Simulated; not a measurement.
## What DFT gives for InSiBr$_{3}$

```
In Si Br
1.0
     3.46400    5.99982    0.00000
    -3.46400    5.99982    0.00000
     0.00000    0.00000    6.98605
In Si Br
1 1 3
Direct
  0.33330 0.33340 0.49990
  0.00000 0.00000 0.33820
  0.00000 0.66010 0.23403
  0.33990 0.00000 0.23403
  0.66010 0.33990 0.23403
```

Single point with r2SCAN, no spin polarisation. Cutoff 500 eV, PAW datasets, 5×5×4 Γ-centred k mesh, fermi-dirac filling (width 0.1 eV).

Question: Where is the largest force?

Answer: The largest is on Si2: 1.46 eV/Å, components (0.00, 0.00, 1.46). It makes 107° with the line to a nearest neighbour, Br4 at 2.46 Å.

Question: What does the stress say?

Answer: The pressure is 0.1 GPa (compression positive), so with the atoms held at these fractions the cell is close to zero pressure; the forces are large, so a full relaxation may end otherwise. The principal stresses -0.3, -0.3, 0.9 GPa differ, so its shape would change too.

Question: What is the formation energy?

Answer: -0.33 eV an atom against the elements' usual phases (free molecules for gases, crystals otherwise, with no correction for O₂ or N₂), so it is bound against them; other compounds may still compete. Relaxing would lower it.

Question: Which element gives electrons and which takes them?

Answer: Bader charges in e: In +0.69, Si +1.06, Br -0.58. In the mean Si gives up most and Br takes most.

Question: What is the band gap?

Answer: The gap is 2.24 eV, indirect (the least direct gap found is 2.30 eV).

Origin: a known structure type with other elements, at an estimated volume, so it need not be a known compound. Caveats: the exchange-correlation potential is rough where the density is thin.

Timing: the run behind this (5 atoms in its input) took 92 s (wall time) on one thread (processor not recorded). The program was a development build.
